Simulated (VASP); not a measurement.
A run of VASP 6.6.1 is set up as follows.

POSCAR

```
Cu2O
1.0
    0.0000000000      2.5462829299      2.4874637942
    2.5462829299      0.0000000000      2.4874637942
    2.5462829299      2.5462829299      0.0000000000
O Cu
1 2
Direct
    0.0000000000      0.0000000000      0.0000000000
    0.2500000000      0.2500000000      0.2500000000
    0.7500000000      0.7500000000      0.7500000000
```

The input INCAR.step1:

```
SYSTEM = Cu2O
PREC = Accurate ; ENCUT = 520
ISMEAR = -1 ; SIGMA = 0.02
LREAL = .FALSE. ; LASPH = .TRUE.
NELM = 100 ; NBANDS = 21
GGA = PE ; ALGO = Normal
EDIFF = 1E-4 ; LWAVE = .TRUE.
LCHARG = .FALSE.
```

The input INCAR.step2:

```
SYSTEM = Cu2O
PREC = Accurate ; ENCUT = 520
EDIFF = 1E-7 ; ISMEAR = -1
SIGMA = 0.02 ; LREAL = .FALSE.
LASPH = .TRUE. ; NELM = 100
ALGO = Normal ; ISIF = 2
LWAVE = .FALSE. ; LCHARG = .FALSE.
METAGGA = R2SCAN ; LMIXTAU = .TRUE.
NBANDS = 21 ; ISTART = 1
```

KPOINTS

```
Automatic mesh
0
G
  8 8 8
  0 0 0
```

Potentials or basis: VASP PAW PBE potentials, release 64 (O, Cu).

Command:

```console
$ cat potpaw_PBE.64/O/POTCAR potpaw_PBE.64/Cu/POTCAR > POTCAR
$ cp INCAR.step1 INCAR
$ mpirun -np 1 vasp_std > vasp.out
$ cp INCAR.step2 INCAR
$ mpirun -np 1 vasp_std > vasp.out
```

(1) What does it give for the band gap on the k mesh?

(2) Predict the pressure.

## Answers

(1) none (metal or under the smearing width).

(2) 4.1 GPa.

Caveat: the PAW data sets were made with another functional, which shifts forces and pressure a little; the run has no spin polarisation; semilocal functionals often make such compounds metallic where correlation or magnetic order opens a gap, which also shifts bond lengths.

Time and hardware: the r2SCAN single point behind this (3 atoms in its input) took 2.1 min on one MPI rank of Intel Xeon Platinum 8559C (Emerald Rapids). The host was shared with other jobs, which can slow a run.
